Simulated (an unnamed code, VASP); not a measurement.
# AlH3: VASP beside the unnamed code

File INCAR:

```
SYSTEM = AlH3
PREC     = Accurate       ! precision mode
ENCUT    = 600            ! plane-wave cutoff, eV
EDIFF    = 1E-6           ! SCF threshold, eV
ISMEAR   = 0              ! smearing method
SIGMA    = 0.1            ! smearing width, eV
LREAL    = .False.        ! projectors in reciprocal space
LASPH    = .True.         ! aspherical terms in the spheres
NELM     = 80             ! most SCF steps
ALGO     = Normal         ! electronic algorithm
ISIF     = 3              ! what is computed and relaxed
LWAVE    = .False.        ! write WAVECAR
LCHARG   = .False.        ! write CHGCAR
GGA      = PE             ! functional
IBRION   = 2              ! ionic algorithm
NSW      = 90             ! ionic steps
EDIFFG   = -0.04          ! ionic threshold
```

The input KPOINTS:

```
Automatic mesh
0
Gamma
  6 6 6
  0 0 0
```

Contents of POSCAR:

```
AlH3
1.0
    3.5508134157      0.0000000000      0.0000000000
    0.0000000000      3.5508134157      0.0000000000
    0.0000000000      0.0000000000      3.5508134157
Al H
1 3
Direct
    0.0000000000      0.0000000000      0.0000000000
    0.0000000000      0.5000000000      0.5000000000
    0.5000000000      0.0000000000      0.5000000000
    0.5000000000      0.5000000000      0.0000000000
```

Input for the unnamed code:

```yaml
crystal:
  lattice:
    - [3.5508134157, 0.0, 0.0]
    - [0.0, 3.5508134157, 0.0]
    - [0.0, 0.0, 3.5508134157]
  atoms:
    - { symbol: Al, position: [0.0, 0.0, 0.0] }
    - { symbol: H, position: [0.0, 0.5, 0.5] }
    - { symbol: H, position: [0.5, 0.0, 0.5] }
    - { symbol: H, position: [0.5, 0.5, 0.0] }
basis:
  ecutwfc: 420
kpoints:
  mp_grid: { grid: [6, 6, 6] }
hamiltonian:
  xc: pbe
scf:
  occupations: { method: gaussian, width: 0.1 }
  lower_state_search: "off"
output:
  forces: true
  stress: true
  eigenvalues: true
relax:
  adjacent_minimum: "off"
  f_tol: 0.04
  max_steps: 70
  cell: { stress_tol: 0.4 }
```

Alike in both runs: task relaxation of cell and atoms; functional PBE; k mesh 6 × 6 × 6; occupations gaussian, width 0.1 eV; no spin polarisation.

```csv
,VASP,unnamed code
version,VASP 6.6.1,unnamed code
potentials or method,"VASP PAW PBE potentials, release 64 (Al, H)","scalar-relativistic, plane waves, PAW"
plane-wave cutoff (eV),600,420
valence electrons in the cell,6,6
```

VASP gave:

| Quantity | Value |
| --- | --- |
| gap on the k mesh at the Fermi level, each at its own relaxed structure (eV) | none |
| relaxed volume (Å³/atom) | 5.96 |
| relaxed cell length with the largest relative difference (Å) | 2.878 |
| energy change over the relaxation (meV/atom) | -522 |

Task: What did the unnamed code give for the same quantities?

Result: gap on the k mesh at the Fermi level, each at its own relaxed structure (eV): none; relaxed volume (Å³/atom): 5.96; relaxed cell length with the largest relative difference (Å): 2.878; energy change over the relaxation (meV/atom): -521.

A gap of «none» marks a metal or a gap that the smearing closes.

Caveats: the volume moved by over 15 % (VASP).

Cost of the runs:

|  | VASP | unnamed code |
| --- | --- | --- |
| wall time | not given | 2.3 s |
| run on | 1 core | 1 thread |
| processor | Intel Xeon Platinum 8259CL (Skylake/Cascade Lake) | Intel Xeon 6975P-C (Granite Rapids) |
| launch command | `mpirun -np 1 vasp_std > vasp.out` | `dft run input.yaml --threads 1 --pin off --max-ram 2560MiB --backend cpu --events-out ev --progress --plain --runs-dir out` |

Each run was timed once on a host shared with other jobs, which can slow it. The unnamed code's time covers its whole relaxation, of 7 steps. The unnamed code was a development build. These times show the scale of the cost.
